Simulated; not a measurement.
The system is CuO.

```xyz
4
Lattice="3.1795 0.0000 0.0000 -1.5898 2.7536 0.0000 0.0000 0.0000 4.4315" Properties=species:S:1:pos:R:3 pbc="T T T"
Cu    0.0000    0.0000    0.0000
Cu    0.0000    0.0000    2.2157
O     0.0000    1.8357    1.1079
O     1.5898    0.9179    3.3236
```

Measurements of this composition are mostly on another form, of space group No. 15.

Base run:

- Program: an electronic-structure code
- Functional: PBEsol
- Potentials or basis: built-in PAW
- Cutoff: 420 eV (not typed: the program's choice for these potentials)
- k mesh: 10 × 10 × 6
- Occupations: fermi-dirac, width 0.05 eV
- Spin: no spin polarisation
- Hubbard terms: Cu d U = 5.3 eV

Its results: band gap on the k mesh none (metal or under the smearing width); pressure 0.1 GPa.

Q: The run is repeated on the same cell with these changes: hubbard terms from Cu d U = 5.3 eV to none; hubbard projectors from ortho-atomic (the default) to none. What comes out?

A: Band gap on the k mesh none (metal or under the smearing width); pressure -2.7 GPa.

Caveats: the run has no spin polarisation; the PAW data sets come from PBE, with cores solved anew for the run's functional, which leaves a small shift of forces and pressure; U without spin polarisation on a metal has little footing (some runs); semilocal functionals often make such compounds metallic where correlation or magnetic order opens a gap, which also shifts bond lengths (some runs).

Wall-clock times with 4 atoms in the input: PBEsol band structure, 6.5 s; PBEsol+U band structure, 9.8 s. They ran on 2 threads of Intel Xeon Platinum 8259CL (Skylake/Cascade Lake). The times give a sense of scale, and aren't a controlled comparison. The hosts were shared, so the times are rough. The program was a development build.
